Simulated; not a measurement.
The calculation used an electronic-structure code, DFT PBE, scalar-relativistic, plane waves, PAW. Settings: cutoff 420 eV, Γ-centred meshes spaced at most about 0.3 Å⁻¹, and about 0.25 Å⁻¹ or finer for metals (2π included), Gaussian smearing. No spin polarisation in the final relaxations.

These are static total energies at zero pressure.

Compare these two cells of HfAl₂N₃, each relaxed at this level.

A. Space group P6_3/mmc (No. 194), hexagonal, a = 2.965 Å, c = 15.778 Å. Around Hf lie 6 N at 2.24 Å, 6 Hf at 2.97 Å and 6 Al at 3.18 Å; Al is surrounded by 6 N at 2.11–2.13 Å, 9 Al at 2.97–3.06 Å and 3 Hf at 3.18 Å; around N on a site of symmetry -3m lie 6 Al at 2.13 Å and 2 N at 2.50 Å; N on a site of symmetry 3m has 3 Al at 2.11 Å, 3 Hf at 2.24 Å and 1 N at 2.50 Å.

B. Space group P-3m1 (No. 164), trigonal, a = 2.972 Å, c = 15.788 Å. Hf has 6 N at 2.20–2.25 Å, 6 Hf at 2.97 Å and 3 Al at 3.21 Å; around Al on its first site lie 6 N at 2.12–2.13 Å, 9 Al at 2.97–3.07 Å and 3 Hf at 3.21 Å; around Al on its second site lie 6 N at 2.13–2.14 Å; around N on a site of symmetry 3m lie 6 Al at 2.13–2.14 Å and 2 N at 2.51–2.55 Å; around N on a site of symmetry -3m lie 6 Hf at 2.20 Å; 2 more sites not described.

**Question.** Which placement of the atoms is lower in energy, and by how much?

**Answer.** B is lower, by 20 meV/atom. The two share one framework of sites and differ in which element sits where. A has space group P6_3/mmc (No. 194), 10.0 Å³/atom and no gap on its mesh; B has space group P-3m1 (No. 164), 10.1 Å³/atom and no gap. Counting N atoms around Al and Hf (those within 1.25 times the shortest such distance or 1.15 times the sum of covalent radii), A and B both have Hf 6, Al 6. Both come from invented guesses. A third cell relaxed alike, in P-3m1, lies 0.32 eV/atom below the lower of the two.

These runs have no spin–orbit coupling, which can matter for Hf. Cells relaxed within their symmetry can be saddle points.

Timing: 3 of the runs behind this (PBE cell relaxation; inputs of 6 to 12 atoms) took 35 s to 3.6 min of wall time each, on one thread of Arm Neoverse V2. Launch command: `dft run input.yaml --threads 1 --pin off --max-ram 2560MiB --backend cpu --events-out ev --progress --plain --runs-dir out`. The hosts were shared, and the program was a development build.
